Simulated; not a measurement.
Method: DFT PBE, scalar-relativistic, plane waves, PAW. Several structures of Mg₅Te₃ from a search were relaxed, and the powder pattern of one of them was computed from 10° to 70° in 2θ (λ = 1.5406 Å).

Cu Kα1 powder pattern (kinematic, no thermal factors).
```tsv
2θ (°)	relative intensity
14.70	20
20.84	18
25.60	66
29.64	100
33.24	11
36.52	9
42.42	74
45.13	6
47.72	4
50.20	31
52.60	26
54.92	3
57.18	5
61.54	12
63.65	3
65.73	2
67.77	13
69.78	33
```

Problem. Which structure gives it?
A.

```
Mg Te
1.0
     6.02255    0.00000    0.00000
     0.00000    6.02255    0.00000
     0.00000    0.00000    6.02255
Mg Te
5 3
Direct
  0.00000 0.50000 0.50000
  0.50000 0.00000 0.50000
  0.50000 0.50000 0.00000
  0.00000 0.00000 0.00000
  0.50000 0.50000 0.50000
  0.50000 0.00000 0.00000
  0.00000 0.50000 0.00000
  0.00000 0.00000 0.50000
```

B.

```
Mg Te
1.0
     7.69539    0.00000    0.00000
    -3.84770    6.66441    0.00000
     0.00000    0.00000    3.98575
Mg Te
5 3
Direct
  0.66667 0.33333 0.50000
  0.33333 0.66667 0.50000
  0.00000 0.21967 0.50000
  0.21967 0.00000 0.50000
  0.78033 0.78033 0.50000
  0.00000 0.62381 0.00000
  0.37619 0.37619 0.00000
  0.62381 0.00000 0.00000
```

C.

```
Mg Te
1.0
     3.90973    0.00000    0.00000
     0.00000    3.90973    0.00000
     0.00000    0.00000   13.26955
Mg Te
5 3
Direct
  0.00000 0.00000 0.87519
  0.00000 0.00000 0.12481
  0.00000 0.00000 0.38025
  0.00000 0.00000 0.61975
  0.50000 0.50000 0.00000
  0.50000 0.50000 0.21640
  0.50000 0.50000 0.50000
  0.50000 0.50000 0.78360
```

D.

```
Mg Te
1.0
     4.26730    2.46373    3.85175
    -4.26730    2.46373    3.85175
     0.00000   -4.92746    3.85175
Mg Te
5 3
Direct
  0.74791 0.14880 0.74791
  0.74791 0.74791 0.14880
  0.14880 0.74791 0.74791
  0.67920 0.67920 0.67920
  0.12093 0.12093 0.12093
  0.44542 0.98571 0.44542
  0.44542 0.44542 0.98571
  0.98571 0.44542 0.44542
```

Solution. A. Its strongest line, at 2θ = 29.64°, has d = λ/(2 sin θ) = 3.011 Å and is the (2 0 0) reflection of the conventional Pm-3m cell with a = 6.023 Å. The others have their strongest lines at 25.3° (R3m); 32.3° (P-62m); 35.5° (P4/mmm). In energy it lies 16 meV/atom above the lowest of those shown.

These are computed cells and needn't be stable.

Timing: 4 of the runs behind this (PBE cell relaxation; inputs of 8 atoms) took 54 s to 4.5 min of wall time each, on one thread of Intel Xeon Platinum 8259CL (Skylake/Cascade Lake). Launch command: `dft run input.yaml --threads 1 --pin off --max-ram 2560MiB --backend cpu --events-out ev --progress --plain --runs-dir out`. The hosts were shared with other jobs. The program was a development build.
